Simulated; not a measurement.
# YRu2Ge2 (I4/mmm): the equilibrium volume

At what volume is YRu2Ge2 (I4/mmm) free of pressure? This structure was made by substitution into a known type, so it needn't be the compound's stable form.

Method: DFT PBE, scalar-relativistic, plane waves, PAW.

1 further run of the same task is left out (it didn't finish).

## (1) The structure to begin with

The structure is tetragonal, space group I4/mmm (No. 139). Conventional cell: a = 4.267 Å, b = 4.267 Å, c = 10.034 Å, α = 90.00°, β = 90.00°, γ = 90.00°. Around Y (site symmetry 4/mmm) lie 10 Ge at 3.29 to 3.71 Å and 8 Ru at 3.29 Å. Ru (site symmetry -4m2) is surrounded by 4 Ge at 2.45 Å. Ge (site symmetry 4mm) is surrounded by 4 Ru at 2.45 Å and 1 Ge at 2.62 Å.

As a file:

```
Y Ru Ge
1.0
    -2.13354    2.13354    5.01721
     2.13354   -2.13354    5.01721
     2.13354    2.13354   -5.01721
Y Ru Ge
1 2 2
Direct
  0.00000 0.00000 0.00000
  0.75000 0.25000 0.50000
  0.25000 0.75000 0.50000
  0.36958 0.36958 0.00000
  0.63042 0.63042 0.00000
```

## (2) The first run (PBE, 6×6×6 mesh)

input.yaml reads:

```yaml
crystal:
  lattice:
    - [-2.1335407675, 2.1335407675, 5.0172141488]
    - [2.1335407675, -2.1335407675, 5.0172141488]
    - [2.1335407675, 2.1335407675, -5.0172141488]
  atoms:
    - { symbol: "Y", position: [0.0, 0.0, 0.0] }
    - { symbol: Ru, position: [0.75, 0.25, 0.5] }
    - { symbol: Ru, position: [0.25, 0.75, 0.5] }
    - { symbol: Ge, position: [0.3695794799, 0.3695794799, 0.0] }
    - { symbol: Ge, position: [0.6304205201, 0.6304205201, 0.0] }
basis:
  ecutwfc: 420
kpoints:
  mp_grid: { grid: [6, 6, 6] }
hamiltonian:
  xc: pbe
scf:
  occupations: { method: gaussian, width: 0.1 }
output:
  forces: true
  stress: true
  eigenvalues: true
```

Command:

```bash
$ dft run input.yaml --threads 8 --pin off --max-ram 14336MiB --backend cpu --events-out ev --progress --plain --runs-dir out
```

Log, shortened:

```text
Warning: RAYON_NUM_THREADS=8 ignored (pool sized by the plan → 8); use --threads N
[...]
Pseudopotentials: kind: paw
Pseudopotential: Y, paw, valence charge 11, recommended cutoff 420 eV (normal), Y.paw
Pseudopotential: Ru, paw, valence charge 16, recommended cutoff 420 eV (normal), Ru.paw
Pseudopotential: Ge, paw, valence charge 14, recommended cutoff 420 eV (normal), Ge.paw
Functional definition: PBE
[...]
Crystal: 5 atoms, lattice volume = 91.353 Å³
Basis set: ecut = 420 eV, 1769 PW (Γ), exchange–correlation on 80×80×80 points (8 copies of the dense FFT grid, shifted against one another)
Bands: 43, of which v1, the nominal top of the filled ones, is band 36 counted from 1 (35 counted from 0)
Symmetry: 16 space group operations
Space group: I4/mmm (ITA 139), of the structure as read, at distance tolerance 4.5e-5 Å
k-points: 30 of 216
[...]
SCF iter   1: F=—  HF=-24199.194101 eV  |F-HF|=—  |Δ(HF+E_count)|=         —  Δρ=3.20e-3  dr2=4.51e-3  ethr=1.77e-3  ⟨swp⟩=5.8  Hψ=4348  notcnv=0
[...]
SCF iter   7: F=-24199.195439 eV  HF=-24199.195439 eV  |F-HF|=2.54e-9  |Δ(HF+E_count)|=   2.51e-8  Δρ=4.12e-6  dr2=2.13e-8  ethr=1.41e-10  ⟨swp⟩=7.2  Hψ=4510  notcnv=0
[...]
SCF converged after 7 iterations
Free energy (F): -24199.195439 eV
[...]
E sigma→0 (E₀):  -24199.191226 eV
Entropy (-TS):   -0.008425 eV (-1.685 meV/atom)
Fermi energy:    14.698100 eV
[...]
--- Forces (eV/Å), atoms counted from 1 ---
  atom   1  Y      0.00000000     0.00000000    -0.00000000
  atom   2  Ru     0.00000000    -0.00000000     0.00000000
  atom   3  Ru     0.00000000    -0.00000000     0.00000000
  atom   4  Ge     0.00000000    -0.00000000    -0.03172437
  atom   5  Ge     0.00000000    -0.00000000     0.03172437
[...]
--- Stress (GPa, compression-positive) ---
       -1.937152       0.000000       0.000000
        0.000000      -1.937152       0.000000
        0.000000       0.000000      -3.107016
  P = ⅓ Tr σ = -2.3271 GPa (-23.271 kbar)
--- Band table (eV; the first three rows and the last of 30) ---
[...]
```

Run time: 1.2 s. Hardware: 8 threads of Arm Neoverse V2, shared host; peak memory 0.64 GiB.

In short: volume 18.271 Å³/atom, pressure -2.33 GPa, a metal on this mesh.

## (3) Full relaxation

Changes to input.yaml since step 2:

```diff
@@ -14,3 +14,3 @@
 kpoints:
-  mp_grid: { grid: [6, 6, 6] }
+  mp_grid: { grid: [10, 10, 10] }
 hamiltonian:
@@ -18,3 +18,3 @@
 scf:
-  occupations: { method: gaussian, width: 0.1 }
+  occupations: { method: gaussian, width: 0.05 }
 output:
@@ -23 +23,6 @@
   eigenvalues: true
+relax:
+  adjacent_minimum: "off"
+  f_tol: 0.01
+  max_steps: 50
+  cell: { stress_tol: 0.1 }
```

Command:

```bash
$ dft run input.yaml --threads 8 --pin off --max-ram 14336MiB --backend cpu --events-out ev --progress --plain --runs-dir out
```

Log:

```text
Warning: RAYON_NUM_THREADS=8 ignored (pool sized by the plan → 8); use --threads N
Engine: dft, aarch64-unknown-linux-gnu
[... 5 set-up lines as earlier in the session ...]
  parameter kappa = 0.804
  parameter beta = 0.06672455060314922
  exchange = pbe_x(kappa = kappa, mu = beta*pi^2/3)
  correlation = pbe_c(beta = beta)
Crystal: 5 atoms, lattice volume = 91.353 Å³
Basis set: ecut = 420 eV, 1769 PW (Γ), exchange–correlation on 80×80×80 points (8 copies of the dense FFT grid, shifted against one another)
Bands: 43, of which v1, the nominal top of the filled ones, is band 36 counted from 1 (35 counted from 0)
[... 2 set-up lines as earlier in the session ...]
k-points: 102 of 1000
Non-local potential: Y, projectors of the file, l = 0: 3, l = 1: 2, l = 2: 2, l = 3: 1
Non-local potential: Ru, projectors of the file, l = 0: 3, l = 1: 2, l = 2: 2, l = 3: 1
Non-local potential: Ge, projectors of the file, l = 0: 2, l = 1: 2, l = 2: 3, l = 3: 1
PAW form: soft (Blöchl's): semilocal exchange-correlation on the pseudo side does not see the compensation charge
PAW one-centre angular grid: Y, 590 points (default); XC on 64 Gauss nodes
PAW one-centre angular grid: Ru, 590 points (default); XC on 64 Gauss nodes
PAW one-centre angular grid: Ge, 590 points (default); XC on 64 Gauss nodes
Initial density: superposition of atomic densities (neutral atoms: chi_scale 0, normalization atom), corrected by the library's trained network
Initial wavefunctions: pseudopotential atomic-orbital guess
Functional: x = pbe(κ = 0.804, μ = 0.2195149727645171), c = pbe(β = 0.06672455060314922)
SCF iter   1: F=—  HF=-24199.178253 eV  |F-HF|=—  |Δ(HF+E_count)|=         —  Δρ=3.60e-3  dr2=8.39e-3  ethr=1.77e-3  ⟨swp⟩=6.1  Hψ=14922  notcnv=0  defer=10
preconditioner: auto → Kerker (q_TF=auto, 2.616 Å⁻¹)  [metal: Δε(μ)=0.005 eV  Ē_g=15.969 eV  σ=0.050 eV  W_gap=0.06  n_scr=32 (ndim 8)  ℏωp=28.3 eV  f_vac=0.000  D(μ)=2.81/eV (n_scr^D=14)]
SCF iter   2: F=—  HF=-24199.179280 eV  |F-HF|=—  |Δ(HF+E_count)|=   1.03e-3  Δρ=1.82e-3  dr2=2.99e-3  ethr=1.18e-5  ⟨swp⟩=2.0  Hψ=6351  notcnv=0  defer=16
SCF iter   3: F=—  HF=-24199.178934 eV  |F-HF|=—  |Δ(HF+E_count)|=   3.46e-4  Δρ=3.73e-4  dr2=2.12e-4  ethr=4.21e-6  ⟨swp⟩=2.2  Hψ=5843  notcnv=0  defer=16
SCF iter   4: F=—  HF=-24199.178908 eV  |F-HF|=—  |Δ(HF+E_count)|=   2.65e-5  Δρ=1.33e-4  dr2=2.28e-5  ethr=2.99e-7  ⟨swp⟩=2.0  Hψ=6801  notcnv=0  defer=16
SCF iter   5: F=—  HF=-24199.178913 eV  |F-HF|=—  |Δ(HF+E_count)|=   5.49e-6  Δρ=6.66e-5  dr2=3.84e-6  ethr=3.21e-8  ⟨swp⟩=2.0  Hψ=6966  notcnv=0  defer=16
SCF iter   6: F=—  HF=-24199.178912 eV  |F-HF|=—  |Δ(HF+E_count)|=   1.35e-6  Δρ=2.79e-5  dr2=6.34e-7  ethr=5.41e-9  ⟨swp⟩=2.0  Hψ=6615  notcnv=0  defer=16
SCF iter   7: F=-24199.178912 eV  HF=-24199.178912 eV  |F-HF|=3.39e-9  |Δ(HF+E_count)|=   9.06e-8  Δρ=5.65e-6  dr2=2.77e-8  ethr=1.41e-10  ⟨swp⟩=6.3  Hψ=18395  notcnv=0
SCF 1 converged in 7 iterations: F = -24199.178912 eV  dr2 = 2.77e-8
relax step   1: F+E_penalty+E_count = -24199.17891187 eV  Δ(F+E_penalty+E_count) = +0.000e0 eV  max|allowed force component| = 4.988e-2 eV/Å  Δτ_max = 0.0000 Å  P = -2.235 GPa  Ω = 91.353 Å³  (7 SCF iters, dr2 threshold 1.00e-7 eV, accepted)
Crystal: 5 atoms, lattice volume = 89.186 Å³
Basis set: ecut = 420 eV, 1713 PW (Γ), exchange–correlation on 80×80×80 points (8 copies of the dense FFT grid, shifted against one another)
Initial density: handed on by an earlier stage of this run
Initial wavefunctions: those handed on with the density
iter 1 solved again at ethr=2.91e-5 eV; its pass at ethr=3.10e-3 eV (dr2=2.07e-2 eV) is discarded
SCF iter   1: F=—  HF=-24199.194130 eV  |F-HF|=—  |Δ(HF+E_count)|=         —  Δρ=3.34e-3  dr2=2.06e-2  ethr=2.91e-5  ⟨swp⟩=1.6  Hψ=20868  notcnv=0
preconditioner: auto → Kerker (q_TF=auto, 2.627 Å⁻¹)  [metal: Δε(μ)=0.008 eV  Ē_g=16.058 eV  σ=0.050 eV  W_gap=0.09  n_scr=32 (ndim 8)  ℏωp=28.6 eV  f_vac=0.000  D(μ)=2.88/eV (n_scr^D=22)]
SCF iter   2: F=—  HF=-24199.192212 eV  |F-HF|=—  |Δ(HF+E_count)|=   1.92e-3  Δρ=1.59e-3  dr2=5.08e-3  ethr=2.90e-5  ⟨swp⟩=1.0  Hψ=4386  notcnv=0
SCF iter   3: F=—  HF=-24199.191597 eV  |F-HF|=—  |Δ(HF+E_count)|=   6.14e-4  Δρ=3.01e-4  dr2=1.65e-4  ethr=7.15e-6  ⟨swp⟩=1.8  Hψ=4709  notcnv=0
SCF iter   4: F=—  HF=-24199.191576 eV  |F-HF|=—  |Δ(HF+E_count)|=   2.17e-5  Δρ=1.11e-4  dr2=1.10e-5  ethr=2.32e-7  ⟨swp⟩=2.0  Hψ=7409  notcnv=0
SCF iter   5: F=—  HF=-24199.191567 eV  |F-HF|=—  |Δ(HF+E_count)|=   8.42e-6  Δρ=5.07e-5  dr2=2.37e-6  ethr=1.55e-8  ⟨swp⟩=2.0  Hψ=6924  notcnv=0
SCF iter   6: F=-24199.191567 eV  HF=-24199.191567 eV  |F-HF|=8.29e-8  |Δ(HF+E_count)|=   1.70e-7  Δρ=1.37e-5  dr2=1.71e-7  ethr=7.04e-10  ⟨swp⟩=3.7  Hψ=17403  notcnv=0
SCF 2 converged in 6 iterations: F = -24199.191567 eV  dr2 = 1.71e-7
relax step   2: F+E_penalty+E_count = -24199.19156690 eV  Δ(F+E_penalty+E_count) = -1.266e-2 eV  max|allowed force component| = 4.798e-3 eV/Å  Δτ_max = 0.0046 Å  P = +0.976 GPa  Ω = 89.186 Å³  energy of the carried Pulay correction = +5.754e-4 eV  (6 SCF iters, dr2 threshold 5.00e-7 eV, accepted)
Crystal: 5 atoms, lattice volume = 89.858 Å³
Basis set: ecut = 420 eV, 1753 PW (Γ), exchange–correlation on 80×80×80 points (8 copies of the dense FFT grid, shifted against one another)
iter 1 solved again at ethr=5.00e-6 eV; its pass at ethr=3.10e-3 eV (dr2=3.55e-3 eV) is discarded
SCF iter   1: F=—  HF=-24199.193818 eV  |F-HF|=—  |Δ(HF+E_count)|=         —  Δρ=1.37e-3  dr2=3.80e-3  ethr=5.00e-6  ⟨swp⟩=2.0  Hψ=16842  notcnv=0
preconditioner: auto → Kerker (q_TF=auto, 2.623 Å⁻¹)  [metal: Δε(μ)=0.006 eV  Ē_g=16.038 eV  σ=0.050 eV  W_gap=0.07  n_scr=32 (ndim 8)  ℏωp=28.5 eV  f_vac=0.000  D(μ)=2.78/eV (n_scr^D=14)]
SCF iter   2: F=—  HF=-24199.193477 eV  |F-HF|=—  |Δ(HF+E_count)|=   3.40e-4  Δρ=6.84e-4  dr2=1.05e-3  ethr=5.00e-6  ⟨swp⟩=1.0  Hψ=4386  notcnv=0
SCF iter   3: F=—  HF=-24199.193360 eV  |F-HF|=—  |Δ(HF+E_count)|=   1.18e-4  Δρ=1.26e-4  dr2=1.95e-5  ethr=1.48e-6  ⟨swp⟩=2.0  Hψ=5023  notcnv=0
SCF iter   4: F=—  HF=-24199.193364 eV  |F-HF|=—  |Δ(HF+E_count)|=   4.12e-6  Δρ=5.50e-5  dr2=3.55e-6  ethr=2.74e-8  ⟨swp⟩=2.0  Hψ=7704  notcnv=0
SCF iter   5: F=—  HF=-24199.193362 eV  |F-HF|=—  |Δ(HF+E_count)|=   1.48e-6  Δρ=2.40e-5  dr2=5.82e-7  ethr=5.00e-9  ⟨swp⟩=2.0  Hψ=6157  notcnv=0
SCF iter   6: F=-24199.193362 eV  HF=-24199.193362 eV  |F-HF|=2.05e-7  |Δ(HF+E_count)|=   1.79e-8  Δρ=1.43e-5  dr2=2.56e-7  ethr=7.04e-10  ⟨swp⟩=4.9  Hψ=14783  notcnv=0
SCF 3 converged in 6 iterations: F = -24199.193362 eV  dr2 = 2.56e-7
relax step   3: F+E_penalty+E_count = -24199.19336196 eV  Δ(F+E_penalty+E_count) = -1.795e-3 eV  max|allowed force component| = 3.637e-3 eV/Å  Δτ_max = 0.0044 Å  P = -0.046 GPa  Ω = 89.858 Å³  energy of the carried Pulay correction = +3.957e-4 eV  (6 SCF iters, dr2 threshold 5.00e-7 eV, accepted)
Initial wavefunctions: pseudopotential atomic-orbital guess (no wavefunctions were taken with the density)
iter 1 solved again at ethr=1.56e-7 eV; its pass at ethr=3.10e-3 eV (dr2=1.11e-4 eV) is discarded
SCF iter   1: F=—  HF=-24199.192976 eV  |F-HF|=—  |Δ(HF+E_count)|=         —  Δρ=3.37e-5  dr2=3.23e-7  ethr=1.56e-7  ⟨swp⟩=3.0  Hψ=25299  notcnv=0
preconditioner: auto → Kerker (q_TF=auto, 2.623 Å⁻¹)  [metal: Δε(μ)=0.008 eV  Ē_g=16.037 eV  σ=0.050 eV  W_gap=0.09  n_scr=32 (ndim 8)  ℏωp=28.5 eV  f_vac=0.000  D(μ)=2.83/eV (n_scr^D=14)]
SCF iter   2: F=—  HF=-24199.192981 eV  |F-HF|=—  |Δ(HF+E_count)|=   4.29e-6  Δρ=1.81e-5  dr2=9.25e-8  ethr=4.55e-10  ⟨swp⟩=2.2  Hψ=7971  notcnv=0
SCF iter   3: F=—  HF=-24199.192981 eV  |F-HF|=—  |Δ(HF+E_count)|=   2.17e-8  Δρ=4.77e-6  dr2=8.24e-9  ethr=1.30e-10  ⟨swp⟩=2.6  Hψ=7652  notcnv=0
SCF iter   4: F=—  HF=-24199.192981 eV  |F-HF|=—  |Δ(HF+E_count)|=   1.01e-9  Δρ=1.06e-6  dr2=1.01e-9  ethr=1.16e-11  ⟨swp⟩=2.0  Hψ=7090  notcnv=0
iter 5 did not close the SCF: its close was put off for the readings that it lacked (scf_convergence_deferred on its scf_iter line)
SCF iter   5: F=-24199.192981 eV  HF=-24199.192981 eV  |F-HF|=3.64e-11  |Δ(HF+E_count)|=  4.00e-11  Δρ=2.89e-7  dr2=9.82e-11  ethr=1.42e-12  ⟨swp⟩=2.1  Hψ=7074  notcnv=0
SCF iter   6: F=-24199.192981 eV  HF=-24199.192981 eV  |F-HF|=1.09e-11  |Δ(HF+E_count)|=    0.00e0  Δρ=8.64e-8  dr2=9.27e-12  ethr=1.00e-12  ⟨swp⟩=3.0  Hψ=13436  notcnv=0
SCF 4 converged in 6 iterations: F = -24199.192981 eV  dr2 = 9.27e-12
relax step   4: F+E_penalty+E_count = -24199.19298077 eV  Δ(F+E_penalty+E_count) = +3.812e-4 eV  max|allowed force component| = 3.752e-3 eV/Å  Δτ_max = 0.0000 Å  P = -0.042 GPa  Ω = 89.858 Å³  stress off target by 4.47e-2 GPa  SCF on the basis re-selected at this cell (its energy is not comparable with the rows above)  (6 SCF iters)
basis re-selected at this cell: Δ(F+E_penalty+E_count) = +3.812e-4 eV, ΔP = +0.004 GPa vs the last step (what re-selecting the basis moved, of the pressure what is left beyond the Pulay correction that the steps carried, after the strain that the cell walked since its last selection, with what the two solves' SCF thresholds leave and, on support functions, any second-order correction that the steps lacked; it is no measure of the basis error at this ecutwfc). This SCF's stress stands 4.47e-2 GPa from its target on what of the cell is left free (relax.cell.stress_tol is 1.00e-1 GPa) and its largest allowed force component is 3.75e-3 eV/Å (relax.f_tol is 1.00e-2 eV/Å): within both
SCF converged after 6 iterations
Free energy (F): -24199.192981 eV
Harris-Foulkes:  -24199.192981 eV  (|F-HF|=1.09e-11)
Internal energy: -24199.189446 eV  (E = F + TS)
E sigma→0 (E₀):  -24199.191213 eV
Entropy (-TS):   -0.003535 eV (-0.707 meV/atom)
Fermi energy:    14.950454 eV
--- Per-component energies (eV) ---
  E_band       = -522.466968
  E_kinetic    = 1562.967313
  E_local      = -8687.815864  (includes V_loc(G=0)·N_el)
  E_nonlocal   = 1578.153198
  E_hartree    = 3481.086432
  E_xc         = -708.075150
  E_vxc        = -810.197740  (∫ρ·V_xc dr)
  E_paw        = -13790.039120  (= ΣΔE_a)
  E_vpaw       = -1127.747214  (= ΣTr[D̂ρ^β])
  E_aug_tail   = 0.000382  (compensation charges beyond the density's cutoff)
  E_ewald      = -7635.466638
  E_smearing   = -0.003535  (= −TS)
  E_closure    = -0.000000  (closes the sum)
  Σ components = -24199.192981   (vs F -24199.192981, Δ=0.00e0)
--- Forces (eV/Å), atoms counted from 1 ---
  atom   1  Y      0.00000000     0.00000000     0.00000000
  atom   2  Ru     0.00000000     0.00000000     0.00000000
  atom   3  Ru     0.00000000    -0.00000000     0.00000000
  atom   4  Ge    -0.00000000    -0.00000000    -0.00375150
  atom   5  Ge     0.00000000     0.00000000     0.00375150
  max |Σ_I F_I| component: 8.67e-19 eV/Å
--- Stress (GPa, compression-positive) ---
       -0.044693       0.000000      -0.000000
        0.000000      -0.044693      -0.000000
        0.000000      -0.000000      -0.036463
  P = ⅓ Tr σ = -0.0419 GPa (-0.419 kbar)
--- Band table (eV; the first three rows and the last of 102) ---
  k-point 0: bands = ["-57.0390", "-57.0108", "-27.8140", "-27.2092", "-27.2092", "-27.0406", "-27.0406", "-27.0114", "-26.9724", "-9.1482", "-9.0912", "-9.0912", "-9.0283", "-9.0273", "-9.0264", "-9.0264", "-9.0130", "-8.9959", "-8.9900", "-7.8165", "-7.8165", "-7.6933", "4.1061", "7.0389", "9.5960", "11.2222", "11.2222", "11.6716", "12.7438", "13.3665", "13.3665", "14.2413", "14.4280", "14.5683", "14.5683", "14.9244", "14.9726", "16.1964", "17.7091", "18.1834", "18.1834", "18.4926", "19.0616"]
  k-point 1: bands = ["-57.0376", "-57.0121", "-27.8138", "-27.2115", "-27.1917", "-27.0588", "-27.0389", "-27.0093", "-26.9741", "-9.1483", "-9.0922", "-9.0915", "-9.0294", "-9.0283", "-9.0274", "-9.0250", "-9.0138", "-8.9963", "-8.9896", "-7.8222", "-7.8207", "-7.6930", "4.2466", "7.0788", "9.7506", "10.9254", "11.3125", "11.8380", "12.4963", "13.0057", "13.7214", "14.0781", "14.4634", "14.4709", "14.5231", "14.7468", "14.9350", "16.3400", "16.8107", "18.1318", "18.4714", "19.1817", "19.7595"]
  k-point 2: bands = ["-57.0340", "-57.0156", "-27.8134", "-27.2174", "-27.1458", "-27.1065", "-27.0348", "-27.0040", "-26.9786", "-9.1488", "-9.0948", "-9.0933", "-9.0325", "-9.0296", "-9.0282", "-9.0233", "-9.0146", "-8.9981", "-8.9884", "-7.8365", "-7.8318", "-7.6916", "4.6112", "7.1824", "9.9472", "10.6824", "11.5539", "12.0639", "12.1336", "12.2746", "13.9447", "14.0905", "14.2436", "14.3111", "14.3150", "14.4441", "14.9537", "16.2249", "16.5490", "18.2429", "18.9852", "19.0256", "19.5785"]
  k-point 101: bands = ["-57.0390", "-57.0108", "-27.8204", "-27.2093", "-27.2093", "-27.0405", "-27.0405", "-27.0043", "-26.9721", "-9.1477", "-9.0908", "-9.0908", "-9.0355", "-9.0268", "-9.0268", "-9.0203", "-9.0050", "-9.0039", "-8.9879", "-7.8150", "-7.8150", "-7.7102", "5.0715", "5.6373", "9.7887", "11.2953", "11.2953", "11.7259", "12.4530", "12.7667", "12.7667", "12.8592", "14.9609", "15.2285", "15.2285", "16.1961", "16.2510", "17.1813", "17.4007", "18.1178", "18.5933", "18.5933", "18.6857"]
--- Relaxed structure (3 steps of the walk, 3 accepted, 1 SCFs on fresh bases) ---
  F+E_penalty+E_count = -24199.19298077 eV   max|allowed force component| = 3.752e-3 eV/Å   (the final SCF, on the basis selected at the relaxed cell)
  cell:  # Å, volume = 89.8576 Å³
    - [-2.1315067620484816, 2.1315067620484816, 4.944491297481305]
    - [2.1315067620484816, -2.1315067620484816, 4.944491297481305]
    - [2.1315067620484816, 2.1315067620484816, -4.944491297481305]
  atoms:
    - { symbol: Y, position: [1.7287716096309267e-20, 1.7287716096309285e-20, 2.2567297209932922e-35] }
    - { symbol: Ru, position: [0.7500000000000001, 0.24999999999999992, 0.5000000000000001] }
    - { symbol: Ru, position: [0.24999999999999992, 0.7500000000000001, 0.5000000000000001] }
    - { symbol: Ge, position: [0.36959892105223574, 0.36959892105223574, -2.8209121512416152e-36] }
    - { symbol: Ge, position: [0.6304010789477641, 0.6304010789477641, -2.8209121512416152e-36] }
```

Run time: 14 s. Hardware: 8 threads of Arm Neoverse V2, shared host; peak memory 0.82 GiB.

Step by step:

```
step  energy from step 1 (meV/atom)  largest force component (eV/Å)  pressure (GPa)  volume (Å³/atom)
   1                            0.0                           0.050           -2.23            18.271
   2                           -2.5                           0.005            0.98            17.837
   3                           -2.9                           0.004           -0.05            17.972
   4                           -2.8                           0.004           -0.04            17.972
```

Step 1 is the start. Step 4 repeats the geometry before it on a plane-wave basis chosen anew for the final cell, which shifts the energy by +0.1 meV/atom.

Result: volume 17.972 Å³/atom, pressure -0.04 GPa, a metal on this mesh.

## (4) The cell, before and after

How the cell compares, before and after:

| cell as typed | before | after | change |
| --- | --- | --- | --- |
| a (Å) | 5.855 | 5.791 | -1.1 % |
| b (Å) | 5.855 | 5.791 | -1.1 % |
| c (Å) | 5.855 | 5.791 | -1.1 % |
| α (°) | 137.26 | 136.81 | -0.45° |
| β (°) | 137.26 | 136.81 | -0.45° |
| γ (°) | 62.04 | 62.74 | +0.69° |
| volume (Å³/atom) | 18.271 | 17.972 | -1.6 % |
| shortest distance (Å) | 2.448 | 2.438 | -0.4 % |
| space group | I4/mmm | I4/mmm | same |

## (5) What came out

| quantity | value |
| --- | --- |
| volume | 17.972 Å³/atom |
| pressure | -0.04 GPa |
| conventional cell | a = 4.263 Å, b = 4.263 Å, c = 9.889 Å, α = 90.00°, β = 90.00°, γ = 90.00° |
| gap on the mesh | none (metal) |

In words: From the first run shown, the volume went from 18.27 to 17.97 Å³/atom (-1.6 %) in 2 runs, where the pressure is zero within 0.04 GPa.
